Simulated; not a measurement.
Theory: DFT PBE, scalar-relativistic, plane waves, PAW. Settings: cutoff 420 eV, Γ-centred meshes spaced at most about 0.3 Å⁻¹, and about 0.25 Å⁻¹ or finer for metals (2π included), Gaussian smearing. Collinear spin in cells that started with moments and kept them past the coarse steps, no spin elsewhere.

Temperature and zero-point effects are left out.

Compare these two cells of TiGe₂, each relaxed at this level.

A. (no spin) Space group P-3m1 (No. 164), trigonal, a = 3.000 Å, c = 6.561 Å. Around Ti lie 6 Ge at 2.74 Å and 6 Ti at 3.00 Å; around Ge lie 3 Ti at 2.74 Å and 9 Ge at 2.89–3.00 Å.

B. (site moments Ti 0.4 μB) Space group R-3m (No. 166), trigonal, a = 4.399 Å, c = 10.590 Å. Around Ti lie 8 Ge at 2.67–2.68 Å; Ge is surrounded by 4 Ti at 2.67–2.68 Å and 6 Ge at 3.06–3.12 Å.

Question: Which would you expect to be lower, and how large is the difference?

Answer: A is lower, by 184 meV/atom. A has Ti and Ge ordered on fcc sites, space group P-3m1 (No. 164), 17.1 Å³/atom and no gap on its mesh; B has space group R-3m (No. 166), 19.7 Å³/atom and no gap. Counting Ge atoms around Ti (those within 1.25 times the shortest such distance or 1.15 times the sum of covalent radii), A has Ti 6 and B has Ti 8. Their magnetic states differ too. The denser one is the lower, and pressure would at first widen the difference. Both come from invented guesses. A third cell relaxed alike, in P4/mmm, lies 198 meV/atom below the lower of the two. The part of the Crystallography Open Database at hand lists TiGe2 in space group No. 70, which no cell shown has.

The magnetic state reached may not be the lowest. Cells relaxed within their symmetry can be saddle points. Some candidate types were left out of the draw beforehand, so a known form may be missing.

Cell A wins even though B has more Ti–Ge contacts, and shorter ones, so the number of unlike neighbours doesn't decide the order. B has essentially the fluorite arrangement, which among related disilicides suits the later, electron-richer transition metals Co and Ni. With titanium's fewer valence electrons, bonding states of metal d and germanium p character probably stay partly empty, and the moment on Ti would fit a Fermi level in a region of high d density. The denser packing of A adds close Ti–Ti contacts and gives Ge more, and shorter, Ge–Ge contacts than in B, probably a better match for delocalised metallic bonding. Allowing spin polarisation in A could only lower its energy or leave it unchanged, so its spinless treatment doesn't create the preference.

The ordering is nevertheless one between two high-lying arrangements: the P4/mmm cell lies further below A than A lies below B. The known compound adopts the orthorhombic C54 structure, whose energy relative to these three cells remains open.

Run times: 3 of the runs behind this (PBE cell relaxation; inputs of 3 atoms) took 61 s to 5.2 min of wall time each, on one thread of Arm Neoverse V1. Launch command: `dft run input.yaml --threads 1 --pin off --max-ram 2560MiB --backend cpu --events-out ev --progress --plain --runs-dir out`. The hosts were shared, and the program was a development build.
